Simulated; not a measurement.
input.yaml

```yaml
crystal:
  lattice:
    - [0.0, 2.7279878896, 2.7279878896]
    - [2.7279878896, 0.0, 2.7279878896]
    - [2.7279878896, 2.7279878896, 0.0]
  atoms:
    - { symbol: Ca, position: [0.0, 0.0, 0.0] }
hamiltonian:
  xc: pbesol
  pseudopotentials:
    kind: paw
    paw:
      Ca: "pseudopotentials/Ca.paw"
basis:
  ecutwfc: 420
  fft_grid_basis: typed
kpoints:
  mp_grid: { grid: [16, 16, 16], shift: [0, 0, 0] }
magnetization:
  spin_polarized: false
scf:
  occupations: { method: fermi_dirac, width: 0.1 }
```

Terminal output

```
Warning: the record states the generating functional pbe (its physics header spells it `PBE`), which answers neither for hamiltonian.xc's functional nor for the pbesol family's — results may be inconsistent (PPs are generated against a specific XC)
Engine: dft, aarch64-unknown-linux-gnu
Pseudopotentials: kind: paw
Pseudopotential: Ca, paw, valence charge 10, recommended cutoff 420 eV (normal) 
Functional definition: PBEsol
  exchange = pbesol_x
  correlation = pbesol_c
Crystal: 1 atoms, lattice volume = 40.603 Å³
Basis set: ecut = 420 eV, 821 PW (Γ)
Bands: 9, of which v1, the nominal top of the filled ones, is band 5 counted from 1 (4 counted from 0)
Symmetry: 48 space group operations
Space group: Fm-3m (ITA 225), of the structure as read, at distance tolerance 3.4e-5 Å
k-points: 145 of 4096
Non-local potential: Ca, projectors of the file, l = 0: 3, l = 1: 2, l = 2: 2
PAW form: soft (Blöchl's): semilocal exchange-correlation on the pseudo side does not see the compensation charge
PAW frozen core: Ca, regenerated for the run's functional, and the local potential with it (the file was generated under x = pbe(κ = 0.804, μ = 0.2195149727645171), c = pbe(β = 0.06672455060314922))
PAW one-centre angular grid: Ca, 110 points (default); XC on 64 Gauss nodes
Initial density: superposition of atomic densities (neutral atoms: chi_scale 0, normalization atom), corrected by the library's trained network
Initial wavefunctions: pseudopotential atomic-orbital guess
Functional: x = pbesol(κ = 0.804, μ = 0.12345679012345678), c = pbesol(β = 0.046)
SCF iter   1: F=—  HF=-1793.754075 eV  |F-HF|=—  |Δ(HF+E_count)|=         —  Δρ=2.01e-3  dr2=1.44e-3  ethr=1.77e-3  ⟨swp⟩=5.7  Hψ=10507  notcnv=0
SCF iter   2: F=—  HF=-1793.753634 eV  |F-HF|=—  |Δ(HF+E_count)|=   4.40e-4  Δρ=9.33e-4  dr2=3.15e-4  ethr=1.44e-5  ⟨swp⟩=2.3  Hψ=3111  notcnv=0
SCF iter   3: F=—  HF=-1793.753545 eV  |F-HF|=—  |Δ(HF+E_count)|=   8.94e-5  Δρ=1.36e-4  dr2=4.32e-6  ethr=3.15e-6  ⟨swp⟩=2.4  Hψ=2151  notcnv=0
SCF iter   4: F=—  HF=-1793.753545 eV  |F-HF|=—  |Δ(HF+E_count)|=   5.64e-7  Δρ=2.07e-5  dr2=3.03e-7  ethr=4.32e-8  ⟨swp⟩=2.5  Hψ=2136  notcnv=0
iter 5 did not close the SCF: its close was put off for the readings that it lacked (scf_convergence_deferred on its scf_iter line)
SCF iter   5: F=-1793.753544 eV  HF=-1793.753544 eV  |F-HF|=1.70e-8  |Δ(HF+E_count)|=   1.33e-7  Δρ=5.93e-6  dr2=2.79e-8  ethr=3.03e-9  ⟨swp⟩=2.6  Hψ=2219  notcnv=0
SCF iter   6: F=-1793.753544 eV  HF=-1793.753544 eV  |F-HF|=8.64e-12  |Δ(HF+E_count)|=   1.06e-8  Δρ=3.63e-7  dr2=2.30e-11  ethr=2.79e-10  ⟨swp⟩=1.0  Hψ=4118  notcnv=0
SCF 1 converged in 6 iterations: F = -1793.753544 eV  dr2 = 2.30e-11
SCF converged after 6 iterations
Free energy (F): -1793.753544 eV
Harris-Foulkes:  -1793.753544 eV  (|F-HF|=8.64e-12)
Internal energy: -1793.713317 eV  (E = F + TS)
E sigma→0 (E₀):  -1793.733431 eV
Entropy (-TS):   -0.040227 eV (-40.227 meV/atom)
Fermi energy:    5.144469 eV
--- Per-component energies (eV) ---
  E_band       = -171.586679
  E_kinetic    = 275.556580
  E_local      = -837.329975  (includes V_loc(G=0)·N_el)
  E_nonlocal   = 64.728638
  E_hartree    = 279.274974
  E_xc         = -134.308677
  E_vxc        = -168.280702  (∫ρ·V_xc dr)
  E_paw        = -836.725406  (= ΣΔE_a)
  E_vpaw       = -64.811181  (= ΣTr[D̂ρ^β])
  E_aug_tail   = -0.000006  (compensation charges beyond the density's cutoff)
  E_ewald      = -605.028240
  E_core_change = 0.118794  (= ΣΔE_core)
  E_smearing   = -0.040227  (= −TS)
  E_closure    = 0.000000  (closes the sum)
  Σ components = -1793.753544   (vs F -1793.753544, Δ=0.00e0)
```

Cost: a run of the calculation behind this needed 0.71 s of wall time on 4 threads (processor not recorded). The program was a development build.
